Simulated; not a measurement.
## BaO (CsCl type) from LDA to hybrids

All numbers come from a PAW code. Values at 0 K without nuclear motion; no magnetic order is allowed, and the phase may be a hypothetical one.

Structure: BaO in the CsCl structure, at its r2SCAN minimum. It is cubic, Pm-3m (No. 221); conventional cell a = 3.319 Å, 18.28 Å³ an atom. Ba is surrounded by 8 O at 2.87 Å; O is surrounded by 8 Ba at 2.87 Å.

Relaxed lattice by functional, symmetry kept:
```
functional  k mesh  a (Å)  volume (Å³/atom)
       PBE   8×8×8  3.340             18.62
    r2SCAN   8×8×8  3.319             18.28
    PBEsol   8×8×8  3.276             17.57
       LDA   8×8×8  3.238             16.98
     HSE06   6×6×6  3.308             18.10
```

On this one geometry the levels give:
```csv
level,k mesh,gap (eV),kind,edges,least direct gap (eV),rough cost
LDA,8×8×8,1.78,direct,Γ,1.78,4 core-seconds
PBE,8×8×8,1.86,direct,Γ,1.86,4 core-seconds
PBE+SOC,8×8×8,1.80,direct,Γ,1.80,17 core-seconds
r2SCAN,8×8×8,2.27,direct,Γ,2.27,8 core-seconds
HSE06,6×6×6,3.17,direct,Γ,3.17,2.9 core-minutes
HSE06+SOC,4×4×4,3.11,direct,Γ,3.11,5 core-minutes
DDH-PBE0,6×6×6,3.41,direct,Γ,3.41,3 core-minutes
PBE0,6×6×6,3.91,direct,Γ,3.91,3 core-minutes
r2SCAN0,6×6×6,4.22,direct,Γ,4.22,3 core-minutes
LC-ωPBE,6×6×6 alone,8.54,direct,Γ,8.54,110 core-seconds
"G0W0@PBE (109 empty bands, 120 eV, 4×4×4)",4×4×4,2.83,–,Γ (mesh),–,23 core-seconds
"G0W0@PBE (270 empty bands, 220 eV, 4×4×4)",4×4×4,2.99,–,Γ (mesh),–,100 core-seconds
```
PBE: smearing of 0.02 eV; the others have fixed occupations.
Wave cutoffs: 420 eV, 500 eV (r2SCAN, r2SCAN0).
A mesh marked alone had no extra points solved.
The G0W0 gap is PBE's gap over the path plus the quasiparticle shift read on the mesh. G0W0 here is at a finite number of bands, screening cutoff and k mesh, not at the basis limit.
Costs come from shared machines and give only the order; PBE's includes the band path.

The HSE06 gap is direct at Γ: 3.17 eV. Spin-orbit coupling changes the PBE gap by -0.06 eV, to 1.80 eV; at Γ the threefold valence level splits into a fourfold and a twofold level 0.18 eV apart, the fourfold one on top.

Set against the finite-basis gap of 2.99 eV from G0W0@PBE (270 empty bands, 220 eV, 4×4×4), the closest functional is HSE06, which differs by +0.18 eV, at about 23 times r2SCAN's cost; G0W0 itself took about 13 times r2SCAN's cost. The others: DDH-PBE0 +0.42, r2SCAN -0.72, PBE0 +0.92, PBE -1.13, LDA -1.21, r2SCAN0 +1.23, LC-ωPBE +5.55 eV. The yardstick still moved by +0.16 eV in its last step of bands and cutoff, so this order can change. r2SCAN covers 32 % of the step from PBE to HSE06, while HSE06 needs about 23 times r2SCAN's cost (on a coarser mesh). All these functionals give a gap of the same kind, direct.

Only the levels marked +SOC include spin-orbit coupling.

The meshes of the hybrids are coarse, so their gaps aren't converged to the digits shown.
